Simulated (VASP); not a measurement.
HfS2, 3 atoms in the cell. The cell holds a slab with vacuum, 3 atoms: a = 3.622 Å, b = 3.622 Å, c = 32.000 Å, α = 90.00°, β = 90.00°, γ = 120.00°. The cell was built by a generator and needn't be a form met in nature.

| Property | Result |
| --- | --- |
| Program | VASP 6.6.1 |
| Task | single point |
| Functional | PBE |
| Dispersion | D3(BJ) |
| Potentials or basis | VASP PAW PBE potentials, release 64 (Hf_pv, S) |
| Cutoff | 520 eV |
| k mesh | 6 × 6 × 1 |
| Occupations | gaussian, width 0.1 eV |
| Spin | no spin polarisation |
| Dipole correction | yes |
| Further INCAR settings | ALGO = Fast; EDIFF = 1e-06; NBANDS = 18 |

Potentials or basis: VASP PAW PBE potentials, release 64 (Hf_pv, S).

Command:

```bash
$ cat potpaw_PBE.64/Hf_pv/POTCAR potpaw_PBE.64/S/POTCAR > POTCAR
$ mpirun -np 1 vasp_std > vasp.out
```

Hardware: 1 thread of Intel(R) Xeon(R) Platinum 8259CL CPU @ 2.50GHz (Skylake/Cascade Lake), with other jobs on the host.

Task: Estimate the wall time of this run.

Result: Wall time 100 s on 1 thread of Intel(R) Xeon(R) Platinum 8259CL CPU @ 2.50GHz (Skylake/Cascade Lake) (shared host), peak memory 0.46 GiB. Counts: scf iterations 24, k points 7.
